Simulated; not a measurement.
Is this ZrTiO₄ structure stable?

The cell was found from a structure generator's guess, not taken from experiment.

The calculation used DFT PBE, scalar-relativistic, plane waves, PAW. The final run on the 12-atom cell used 420 eV, a Γ-centred 6×6×4 mesh, 0.02 eV smearing and no spin polarisation.

```cif
data_structure
_symmetry_space_group_name_H-M 'Cc'
_symmetry_Int_Tables_number 9
_cell_length_a 10.9414
_cell_length_b 3.9476
_cell_length_c 7.9082
_cell_angle_alpha 90.000
_cell_angle_beta 111.586
_cell_angle_gamma 90.000
_cell_volume 317.62
loop_
_atom_site_label
_atom_site_type_symbol
_atom_site_symmetry_multiplicity
_atom_site_Wyckoff_symbol
_atom_site_fract_x
_atom_site_fract_y
_atom_site_fract_z
_atom_site_occupancy
Zr1 Zr 4 a 0.75024 0.49720 0.38008 1
Ti1 Ti 4 a 0.50009 0.47166 0.98459 1
O1 O 4 a 0.69434 0.49569 0.10145 1
O2 O 4 a 0.96381 0.49266 0.48090 1
O3 O 4 a 0.53580 0.50208 0.27319 1
O4 O 4 a 0.80546 0.99706 0.40473 1
```

The zero of energy is the elements' standard structures at the same level (O₂ as a molecule); no fitted shifts are applied.

Q: These tests were run: energy against the elements; phonons on a 2×2×1 q mesh; elastic tensor. What do they show?

A:

```
                       test                         result
energy against the elements                 −3.207 eV/atom
  phonons on a 2×2×1 q mesh  no imaginary mode on the mesh
             elastic tensor        least eigenvalue 34 GPa
```

It fails none of these tests. Whether a mixture of other phases lies lower isn't tested here.

The run for the phonons used a 6×6×4 k mesh. The run for the elastic tensor used a 6×6×4 k mesh.

Wall times, where recorded: PBE single point (12 atoms), 7.7 s; PBE cell relaxation (12 atoms), 17 s; PBE elastic-constant run (12 atoms), 25 min; PBE phonon run, 28 min. They ran on 4 threads of Intel Xeon 6975P-C (Granite Rapids). Launch command: `dft run input.yaml --threads 4 --pin off --max-ram 8192MiB --backend cpu --events-out ev --progress --plain --runs-dir out`. The times give a sense of scale, and aren't a controlled comparison. The hosts were shared with other jobs. The program was a development build.
